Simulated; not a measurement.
The elements of this relaxed trial crystal are hidden behind letters.

```
lattice vectors (Å)
   4.8102    0.0000    0.0000
   0.0000    1.5406    4.8997
   0.0000   -1.5406    4.8997
fractional positions
X 0.5000 0.7645 0.7645
X 0.0000 0.5444 0.5444
Z 0.5000 0.4648 0.4648
Z 0.2424 0.9273 0.9273
Z 0.7576 0.9273 0.9273
Z 0.7446 0.1646 0.1646
Z 0.2554 0.1646 0.1646
Q 0.5000 0.0411 0.0411
```

All numbers below come from an electronic-structure code, DFT PBE, scalar-relativistic, plane waves, PAW. Settings of the last relaxation (8-atom cell): 420 eV, 6×10×10 k points, Gaussian smearing of 0.02 eV, no spin polarisation.

```
Space group                                : Amm2 (No. 38)
Conventional cell                          : a = 4.810 Å, b = 3.081 Å, c = 9.799 Å
Volume per atom                            : 9.08 Å³
Density                                    : 4.83 g/cm³
Formation energy                           : −0.365 eV/atom
Gap on the 6×10×10 mesh of the 8-atom cell : 1.77 eV
```

Energies are uncorrected and count from the elements' standard states at the same level.

**Question.** X is an s-block element of period 2, Z is an s-block element of period 1 and Q is a d-block element of period 6. Which elements are they?

**Answer.** X = Li, Z = H, Q = Ir, so the formula is Li2H5Ir. Density times volume gives a mean mass of 4.83 × 9.08/1.6605 = 26.4 u per atom, and this set has 26.4 u. Among the elements that the hints allow, noble gases aside, only these give it. Around Li on its first site lie 2 H at 2.02 Å, 4 H at 2.17 Å, 2 H at 2.50 Å and 3 Ir at 2.68–2.71 Å; H on a site of symmetry mm2 is surrounded by 2 Ir at 1.71 Å, 4 H at 2.01 Å and 4 Li at 2.50–2.53 Å; around Ir lie 6 H at 1.67–1.71 Å and 7 Li at 2.68–2.86 Å; 3 more sites not described.

Spin–orbit coupling, which can matter for Ir, is left out. Kohn–Sham gaps at this level usually fall short of measured ones. A later test with randomly moved atoms came back to the same energy, though modes that don't fit the test's cell weren't probed.

Wall-clock times with 8 atoms in the input, where recorded: PBE single point, 1.1 s; PBE cell relaxation, 7.7 s. They ran on 4 threads of AMD EPYC 7R43 (Zen 3). Launch command: `dft run input.yaml --threads 4 --pin off --max-ram 8192MiB --backend cpu --events-out ev --progress --plain --runs-dir out`. Each time covers all that its run computed. The hosts were shared, so the times are rough. The program was a development build.
